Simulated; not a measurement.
Theory: DFT PBE, scalar-relativistic, plane waves, PAW. Several structures of Mg2CdO3 were relaxed, and the powder pattern of one of them was computed from 10° to 70° in 2θ (λ = 1.5406 Å; lines under 1 % are left out).

Cu Kα1 powder pattern (kinematic, no thermal factors).
2θ (°) (relative intensity): 11.36 (84), 22.82 (21), 33.15 (26), 34.53 (14), 35.14 (65), 40.62 (100), 46.62 (4), 48.61 (18), 58.39 (29), 59.21 (25), 59.29 (3), 60.51 (7), 64.31 (7), 69.56 (3), 69.64 (7)

Question: Which structure gives it?
A.

```
Mg Cd O
1.0
     5.13761   -2.95567    0.00000
     5.13761    2.95567    0.00000
     0.00000    0.00000    5.35012
Mg Cd O
4 2 6
Direct
  0.83471 0.50616 0.50244
  0.16528 0.49384 0.00244
  0.50616 0.83471 0.00244
  0.49384 0.16528 0.50244
  0.17559 0.82441 0.49125
  0.82441 0.17559 0.99125
  0.53096 0.83327 0.37491
  0.16673 0.46904 0.37491
  0.19549 0.80451 0.91585
  0.83327 0.53096 0.87491
  0.46904 0.16673 0.87491
  0.80451 0.19549 0.41585
```

B.

```
Mg Cd O
1.0
    -1.58796    1.58796    6.67876
     1.58796   -1.58796    6.67876
     1.58796    1.58796   -6.67876
Mg Cd O
2 1 3
Direct
  0.82976 0.82976 0.00000
  0.17023 0.17023 0.00000
  0.50000 0.50000 0.00000
  0.00000 0.00000 0.00000
  0.67492 0.67492 0.00000
  0.32508 0.32508 0.00000
```

C.

```
Mg Cd O
1.0
     3.11839    0.00000    0.00000
    -1.55920    2.70061    0.00000
     0.00000    0.00000    7.78646
Mg Cd O
2 1 3
Direct
  0.33333 0.66667 0.34372
  0.66667 0.33333 0.65628
  0.00000 0.00000 0.00000
  0.66667 0.33333 0.19497
  0.33333 0.66667 0.80503
  0.00000 0.00000 0.50000
```

Answer: C. Its strongest line, at 2θ = 40.62°, has d = λ/(2 sin θ) = 2.219 Å and is the (1 0 2) reflection of the conventional P-3m1 cell with a = 3.118 Å, c = 7.786 Å. The others have their strongest lines at 24.0° (A); 13.2° (B).

The cells needn't be stable.
